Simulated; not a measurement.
## IrO₂ under strain — field gradients at the nuclei

The cell is an entry of the Crystallography Open Database (COD), relaxed with PBE at fixed cell and then changed (z stretched by 3 %, ions relaxed).

```
Ir O
1.0
     4.49900    0.00000    0.00000
     0.00000    4.49900    0.00000
     0.00000    0.00000    3.24038
Ir O
2 4
Direct
  0.00000 0.00000 0.00000
  0.50000 0.50000 0.50000
  0.31020 0.31020 0.00000
  0.18980 0.81020 0.50000
  0.68980 0.68980 0.00000
  0.81020 0.18980 0.50000
```

Sites (sets of like atoms) are named by element and the number of their first atom in this list.

Level of theory: DFT, PBE, plane waves and PAW, scalar-relativistic, collinear spin, 420 eV cutoff, Γ-centred 10×10×15 k-points, Fermi–Dirac smearing 0.05 eV. Start moments as typed (μB): 1 on each Ir, none on the rest.

V_zz is the principal component of the electric field gradient with the largest magnitude, η = (V_xx − V_yy)/V_zz and C_Q = eQV_zz/h.

Ir-193: I = 3/2, Q = 751.0 mb; 17O: I = 5/2, Q = -25.58 mb. Quadrupole moments are those of Pyykkö's year-2017 table.

Problem. Which values are expected at the nuclei?

Solution. 

```tsv
site	atoms (order as listed)	first shell	V_xx, V_yy, V_zz (10²¹ V/m²)	η	C_Q (MHz)
Ir	1, 2	6 O at 1.97–2.02 Å	-1.24, -9.08, 10.32	0.76	187
O	3, 4, 5, 6	3 Ir at 1.97–2.02 Å	4.56, 5.45, -10.01	0.09	6.19
```

At O V_zz stands upright on the plane through its three neighbours (within 1°).

The run finds no gap above 0.1 eV (a metal, or nearly one), so the gradients can move by 10 % or more with the k-mesh. Spin–orbit coupling is left out, which by the program's warning shifts gradients at and beside heavy atoms such as Ir by some per cent, and by up to a factor of two. Semilocal functionals can leave a metal where correlation in the d or f shell opens a gap in the real compound, and that would change the values at and beside Ir. The start moments die out, and the run ends without spin.

Timing: the run behind this (6 atoms in its input) took 58 s of wall time on one thread of Intel Xeon 6975P-C (Granite Rapids), with a peak memory of 0.98 GiB. The command was `dft run input.yaml --threads 1 --pin off --max-ram 3072MiB --backend cpu --events-out ev --progress --plain --runs-dir out`. The host was shared with other jobs. The program was a development build.
